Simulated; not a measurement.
The calculation used DFT PBE, scalar-relativistic, plane waves, PAW. All cells share a 420 eV cutoff and Γ-centred k meshes spaced at most about 0.3 Å⁻¹ (about 0.25 or finer for metals, 2π included). Collinear spin in cells that started with moments and kept them past the coarse steps, no spin elsewhere.

Temperature and zero-point effects are left out.

Two forms of Eu₂BeAs₂ were relaxed alike.

A. (site moments Eu 6.7 (×2); As -0.1 μB)

```
Eu Be As
1.0
     5.71592    0.00000    0.00000
     0.00000    5.71592    0.00000
     0.00000    0.00000    4.06318
Eu Be As
2 1 2
Cartesian
  0.0000 2.8580 2.0316
  2.8580 0.0000 2.0316
  2.8580 2.8580 0.0000
  2.8580 2.8580 2.0316
  0.0000 0.0000 0.0000
```

B. (site moments Eu 6.6 (×2); Be 0.1 μB)

```
Eu Be As
1.0
     4.95358    0.00000    0.00000
    -2.47679    4.28992    0.00000
     0.00000    0.00000    6.07505
Eu Be As
2 1 2
Direct
  0.33333 0.66667 0.25809
  0.66667 0.33333 0.74191
  0.00000 0.00000 0.00000
  0.33333 0.66667 0.76978
  0.66667 0.33333 0.23022
```

Question: Which form is favoured at zero pressure, and by what margin per atom?

Answer: A is lower, by 28 meV/atom. A has space group P4/mmm (No. 123), 26.6 Å³/atom and no gap on its mesh; B has space group P-3m1 (No. 164), 25.8 Å³/atom and no gap. Counting As atoms around Be and Eu (those within 1.25 times the shortest such distance or 1.15 times the sum of covalent radii; a plus sign parts nearer from farther groups; the shortest distance is added where it is long for a bond), A has Eu 2+4, Be 2 and B has Eu 5, Be 6 from 3.2 Å. In A, Eu has 2 As at 2.86 Å, 4 As at 3.51 Å and 4 Be at 3.51 Å; Be is surrounded by 2 As at 2.03 Å; As on its first site has 2 Be at 2.03 Å and 4 Eu at 2.86 Å; 1 more site not described. In B, around Eu lie 5 As at 2.86–3.11 Å and 3 Be at 3.26 Å; Be has 6 As at 3.18 Å and 6 Eu at 3.26 Å; As is surrounded by 5 Eu at 2.86–3.11 Å and 3 Be at 3.18 Å. Both come from invented guesses.

The 4f shell of Eu is treated without a Hubbard U, which places its levels poorly. Another magnetic order may lie lower. Cells relaxed within their symmetry can be saddle points.

Timing: two of the runs behind this (PBE cell relaxation; inputs of 5 atoms) took 5.5 min of wall time each, on one thread of Arm Neoverse V2. Launch command: `dft run input.yaml --threads 1 --pin off --max-ram 2560MiB --backend cpu --events-out ev --progress --plain --runs-dir out`. The hosts were shared, and the program was a development build.
